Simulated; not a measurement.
# Stability test of a RhCl2 cell

The calculation used DFT PBE, scalar-relativistic, plane waves, PAW. Settings: cutoff 420 eV, Γ-centred mesh 6×6×6 on the computed 6-atom cell, Gaussian smearing of 0.10 eV; no spin polarisation.

The cell below (6 atoms, Fd-3m (No. 227)) is relaxed within its symmetry. It is a trial structure, and others of RhCl2 can lie lower.

```
CELL_PARAMETERS angstrom
0.00000 5.28978 5.28978
5.28978 0.00000 5.28978
5.28978 5.28978 0.00000
ATOMIC_POSITIONS crystal
Rh 0.00000 0.00000 0.00000
Rh 0.25000 0.25000 0.25000
Cl 0.12500 0.12500 0.12500
Cl 0.62500 0.12500 0.12500
Cl 0.12500 0.12500 0.62500
Cl 0.12500 0.62500 0.12500
```

For the test it was strained at random by about 1.5 %, the atoms were moved at random (σ = 0.05 Å), and all was relaxed without symmetry on a coarse k mesh with 0.1 eV smearing.

The k mesh leaves about 4 meV/atom of noise in metals.

Question: Is the structure stable against such a distortion?

Answer: It doesn't return. The energy falls by 19 meV/atom on that mesh, the volume changes by -14.7 %, and the end has space group P1 (No. 1) at a loose tolerance.

Cost: 3 runs of about 6.3 core-minutes in all, on Arm Neoverse V2 (shared hosts).